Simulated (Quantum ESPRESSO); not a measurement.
## CuO: zone-centre phonons under several settings

```
Cu O
1.0
     2.83633    0.00000    0.00000
    -1.41816    2.45633    0.00000
     0.00000    0.00000    2.76811
Cu O
1 1
Direct
  0.00000 0.00000 0.00000
  0.66667 0.33333 0.50000
```

Measurements of this composition are mostly on another form, of space group No. 15.

All runs used Quantum ESPRESSO 7.5; potentials GBRV 1.5 LDA; k mesh 9 × 9 × 8; no spin polarisation; cutoff 762 eV; occupations cold, width 0.2 eV.

| level | geometry | volume (Å³/atom) | pressure (GPa) | lowest optical mode without the field (cm⁻¹) | highest optical mode without the field (cm⁻¹) |
| --- | --- | --- | --- | --- | --- |
| LDA | relaxed at 0 GPa | 8.90 | -0.3 | 178i | 341 |
| LDA | relaxed at 10 GPa | 8.53 | 9.6 | 143i | 388 |
| LDA | relaxed at 25 GPa | 8.10 | 24.5 | 67i | 446 |
| LDA | relaxed at 50 GPa | 7.56 | 50.0 | 145 | 527 |
| LDA | relaxed at 80 GPa | ? | 79.7 | ? | ? |

**Question.** What stands in the row left open?

**Answer.** Volume 7.11 Å³/atom; lowest optical mode without the field 220 cm⁻¹; highest optical mode without the field 602 cm⁻¹.

Values marked i are imaginary: the cell is unstable against those modes at that level, or the meshes are too thin.

Caveats: the mesh is thin for the phonons of a metal; an odd number of electrons without spin polarisation forces a metal; a magnetic or distorted state may lie lower; the run has no spin polarisation; the cell is more than 3 GPa from zero pressure, which shifts response properties (some runs); some modes are imaginary (some runs).

For the row left open. Caveat: the mesh is thin for the phonons of a metal; the volume moved by over 15 % at a fixed basis, so the end points are rough; the cell is more than 3 GPa from zero pressure, which shifts response properties; an odd number of electrons without spin polarisation forces a metal; a magnetic or distorted state may lie lower; the run has no spin polarisation.

Timing: 5 timed runs behind this (LDA phonon) took 3.7 to 4.6 min of wall time each (median 4 min), on one thread of Intel Xeon 6975P-C (Granite Rapids). The hosts were shared, so the times are rough.
